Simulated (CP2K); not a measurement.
CrB: equation of state with PBE

Crystal: CrB.

```
Cr B
1.0
     2.94111    0.00000    0.00000
     1.47056    2.54708    0.00000
     1.47056    0.84903    2.40141
Cr B
1 1
Direct
  0.50000 0.50000 0.50000
  0.00000 0.00000 0.00000
```

The cell was built by a generator and needn't be a form met in nature.

```yaml
Program: CP2K 2026.2
Task: equation of state
Functional: PBE
Potentials_or_basis: GTH_POTENTIALS Cr GTH-PBE-q14; POTENTIAL_UZH B GTH-PBE-q3; TZVP-MOLOPT-SR-GTH, TZVP-MOLOPT-PBE-GTH basis
Density_cutoff: 6803 eV
k_mesh: 11 × 11 × 11
Occupations: fermi-dirac, width 0.05 eV
Spin: collinear spin, ferromagnetic start
Starting_moments: "[3.0, 0.0] μB"
SCF_solver: diagonalisation with k points
Quickstep_method: GPW
EPS_DEFAULT: 1.0E-10
EPS_SCF: 1.0E-6
MAX_SCF: 150
SCF_GUESS: ATOMIC
k_points_reduced_by_the_point_group: yes
Mesh_centred_on_Gamma: yes
CHOLESKY: OFF
EPS_EIGVAL: 1.0E-7
MIXING_METHOD: PULAY_MIXING
MIXING_ALPHA: 0.4
NBUFFER: 6
NGRIDS: 4
Basis_sets: Cr TZVP-MOLOPT-SR-GTH-q14, B TZVP-MOLOPT-PBE-GTH-q3
Potentials: Cr GTH-PBE-q14 of GTH_POTENTIALS, B GTH-PBE-q3 of POTENTIAL_UZH
MULTIPLICITY_of_the_start: 4
ADDED_MOS: "[13, 16]"
REL_CUTOFF_Ry: 60 Ry
MIXING_BETA_1/bohr: 1.5 1/bohr
CUTOFF_of_the_grids: 500 Ry
```

The equilibrium volume is 8.99 Å³/atom. The bulk modulus is 260 GPa and the pressure derivative of the bulk modulus is 4.0 (rough: it moves with the points fitted).

Energy against volume, from the lowest point:
| volume (Å³/atom) | energy (meV/atom) |
| --- | --- |
| 8.455 | 28.05 |
| 8.635 | 11.83 |
| 8.815 | 2.71 |
| 8.995 | 0.00 |
| 9.175 | 3.08 |
| 9.355 | 11.55 |
| 9.534 | 24.59 |

All runs of the series together: 17 min on 1 thread of Arm Neoverse V2, on a shared host.

Caveat: the basis of atomic orbitals isn't converged, which shifts pressures, moduli and gaps.
